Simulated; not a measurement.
**Structure optimisation: lutetium, simple cubic**

Computed with DFT, BLYP, plane waves (420 eV) with PAW, scalar-relativistic. The PAW files were generated under PBE, with cores re-solved for the functional.

k-point mesh 10×10×10, Fermi-Dirac smearing 0.1 eV, no spin polarisation. Cell and atoms relax.

Starting structure:

```yaml
crystal:
  lattice:
    - [3.1700357483, 0.0, 0.0]
    - [0.0, 3.1700357483, 0.0]
    - [0.0, 0.0, 3.1700357483]
  atoms:
    - { symbol: Lu, position: [0.0, 0.0, 0.0] }
hamiltonian:
  xc: blyp
  pseudopotentials:
    kind: paw
    paw:
      Lu: "pseudopotentials/Lu.paw"
basis:
  ecutwfc: 420
  fft_grid_basis: typed
kpoints:
  mp_grid: { grid: [10, 10, 10], shift: [0, 0, 0] }
magnetization:
  spin_polarized: false
scf:
  occupations: { method: fermi_dirac, width: 0.1 }
relax:
  max_steps: 60
  f_tol: 0.01
  cell: {}
output:
  write_density: true
  write_potential: true
  elf: true
  volumetric_format: npy
```

Question: The pressure at the start is 2.2 GPa. By how much does the volume change?

Answer: From 31.86 to 34.29 Å³ per atom, 7.6 %. The final cell has a = 3.249 Å.

Question: How much energy does the relaxation gain?

Answer: 16.0 meV per atom.

Path of the relaxation (the plane waves are chosen anew near the end, which can shift the energy a little):

```
step  E − E(final) (meV/atom)  V (Å³/atom)  P (GPa)  max force (eV/Å)
   0                    16.01       31.856     2.16             0.000
   1                     1.46       33.726     0.47             0.000
   2                     0.70       34.290     0.03             0.000
   3                     0.00       34.290     0.05             0.000
```

Run time: the BLYP relaxation behind this needed 2.7 s on 2 threads (processor not recorded). The program was a development build.
